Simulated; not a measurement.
## Vibrational response of V$_{2}$N

Computed with DFT PBE, scalar-relativistic, plane waves, PAW. Plane waves to 420 eV; Γ-centred k mesh 18×18×10; Fermi-Dirac smearing of 0.15 eV. No spin polarisation. Phonons by linear response, acoustic sum rule imposed.

The cell, relaxed at this level:
```xyz
3
Lattice="2.8805 0.0000 0.0000 -1.4403 2.4946 0.0000 0.0000 0.0000 4.4322" Properties=species:S:1:pos:R:3 pbc="T T T"
V     1.4403    0.8315    1.1067
V     0.0000    1.6631    3.3255
N     0.0000    0.0000    0.0000
```

It was reached by relaxing an invented guess, and it needn't be the stable form of this composition. In a metal, frequencies depend on the k mesh and the smearing, soft modes most.

Optical modes at Γ:
```json
{"frequency (meV)": "26.4", "degeneracy": "2"}
{"frequency (meV)": "43.3", "degeneracy": "1"}
{"frequency (meV)": "73.8", "degeneracy": "2"}
{"frequency (meV)": "73.8", "degeneracy": "1"}
```

All 6 optical modes at Γ are real: no displacement of atoms at fixed cell lowers the energy to second order. Strains and modes at other wave vectors aren't tested by this run.

The PBE phonon run behind this needed 7.9 min of wall time on one thread of Intel Xeon Platinum 8259CL (Skylake/Cascade Lake), with a peak memory of 2.1 GiB. The host was shared with other jobs. The program was a development build.
